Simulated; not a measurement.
## PaC in the rocksalt structure

Method: PBEsol, scalar-relativistic; collinear spin; PAW, 420 eV, 10×10×10 k-mesh, Gaussian smearing of 0.05 eV; PAW files: the program's generated set soft_2.

```xyz
2
Lattice="0.0000 2.5184 2.5184 2.5184 0.0000 2.5184 2.5184 2.5184 0.0000" Properties=species:S:1:pos:R:3 pbc="T T T"
Pa    2.5184    2.5184    2.5184
C     0.0000    0.0000    0.0000
```

This is a trial structure made by placing the elements on a prototype's sites, so it needn't be the stable form.

Magnetic state: non-magnetic, site spin moments none.

The run above is the reference. The same cell was run again with other input settings; several of them aren't fit for production, so the rows show the settings' effect and aren't properties of the material.

```tsv
keys changed	outcome	ΔE (meV/atom)	P (GPa)	gap on the mesh (eV)	cell moment (μB)	largest force component (eV/Å)	SCF iterations	rough core-seconds	new warnings
none (reference)	converged	0.0	0.0	metal	0.00	0.000	–	–	–
scf.convergence.dr2_threshold: 1e-09; hamiltonian.dispersion: "d3bjatm"	converged	–	-3.6	metal	0.00	0.000	12	11	given moment on shells; stress scf threshold loose
scf.mixing.algorithm: "msr1"; scf.mixing.beta: 0.7; basis.xc_grid: 4	converged	0.0	0.0	metal	0.00	0.000	11	11	given moment on shells
scf.convergence.dr2_threshold: 1e-05	converged	0.0	0.0	metal	0.00	0.000	11	9	force scf threshold loose; given moment on shells; stress scf threshold loose
```

These changes also left energy (to 0.1 meV/atom), pressure, gap, moment and forces as in the reference: scf.n_extra_bands: 1 | basis.xc_grid: 4.

ΔE is the energy with the smearing extrapolated to zero. It is left out where the change alters the Hamiltonian or the spin treatment. The varied runs start from atomic densities (corrected by the program's trained start where that serves), with the default search for lower states unless a row changes it.

Problem. What happens with these changes: crystal.symmetry: {"detect": false}; hamiltonian.dispersion: "d4"?

Solution. outcome converged, P (GPa) -2.6, gap on the mesh (eV) metal, cell moment (μB) 0.00, largest force component (eV/Å) 0.000, SCF iterations 11, rough core-seconds 130, new warnings given moment on shells.

Problem. What happens with these changes: basis.ecutwfc: 420 → "800 eV"; kpoints.mp_grid.grid: [10, 10, 10] → [5, 5, 5]; scf.convergence.dr2_threshold: 1e-11?

Solution. outcome converged, ΔE (meV/atom) -16.6, P (GPa) -2.8, gap on the mesh (eV) metal, cell moment (μB) 0.16, largest force component (eV/Å) 0.000, SCF iterations 14, rough core-seconds 7, new warnings given moment on shells.

The pair part of a dispersion correction pulls inward (a three-body part mostly pushes out), and in metals and ionic crystals with large ions it often overbinds.

1 further run (cut off, refused for memory, with changed atoms or starts, or in doubt) is left out.

Of the reference: Spin–orbit coupling, which matters for such heavy elements, is left out. The starting moments died out; a magnetic state reached from other starts isn't excluded.
